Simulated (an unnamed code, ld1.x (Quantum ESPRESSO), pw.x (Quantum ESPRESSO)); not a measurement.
## silicon: does the RRKJ potential hold in the solid?

ld1.x (Quantum ESPRESSO) 7.5 input, shortened:

```
&input
   title='Si', zed=14., rel=1, dft='PW', iswitch=3,
   config='[Ne] 3s2 3p1.75'
 /
 &inputp
   pseudotype=2, tm=.false., rho0=0.005, lloc=0,
   nlcc=.false.
 /
2
3P  2  1   1.75   0.00  2.30  2.30  0.0
3S  1  0   2.00   0.00  1.80  1.80  0.0
 &test
   configts(1)='3s2 3p1.75'
 /
```

Atomic tests: cutoffs needed: 18 Ry and 40 Ry (the cutoffs (Ry, on a coarse ladder) from which the occupation-weighted sum of valence levels, in a spherical-Bessel basis at the reference potential, stays within 10 and 1 mRy of its value at 400 Ry); ghost test: no extra level below or beside the all-electron valence levels (p, s, d, f tested) (spherical-Bessel basis up to 400 Ry, 20 bohr box); largest excitation error: +42 meV (all-electron minus pseudo) for 3s2 3p0, out of 7 test configurations.

Crystal test: fcc Si in pw.x 7.5, no spin, 15³ k-points, Fermi–Dirac smearing 0.01 Ry, cutoffs 50/200 Ry. The reference is all-electron LAPW (unnamed code) with the same functional, mesh and smearing; V0 and B0 come from Birch–Murnaghan fits to the pressures at five volumes. Errors are pseudo minus all-electron; Δ is the rms difference of the E(V) curves that follow from these fits, minima aligned, over ±6 % about the mean V0. Mesh and smearing are coarse, so the numbers serve the comparison and aren't converged zero-temperature values; the lattice is a test structure that the element need not adopt.

All-electron: a0 = 3.818 Å (V0 = 13.92 Å³/atom), B0 = 90.0 GPa.

Task: How far does the potential miss the all-electron equation of state?

Result: mean pressure error (GPa): +16.60. The pressure does not cross zero within the volumes sampled, so no fit is given. This is a poor potential for the solid. The atomic tests give no hint of an error of this size, and its cause was not traced.

| V (Å³/atom) | P all-electron (GPa) | P pseudo (GPa) |
| --- | --- | --- |
| 13.158 | 5.68 | 25.28 |
| 13.504 | 2.89 | 20.84 |
| 13.850 | 0.45 | 16.90 |
| 14.196 | -1.71 | 13.39 |
| 14.543 | -3.61 | 10.27 |

Task: At the middle volume, how do free energy and pressure move when the wave cutoff is lowered (ecutrho kept at four times it)?

Result:

```tsv
cutoff (Ry)	shift of F (meV/atom)	shift of P (GPa)
22	+82.5	-1.06
30	+30.0	-1.17
40	+2.2	-0.26
```

The run at the middle volume (120 k-points, 6 iterations) took about 6.2 s on one core of a shared host (Neoverse-V1, 32 threads, 247 GiB, load 12).
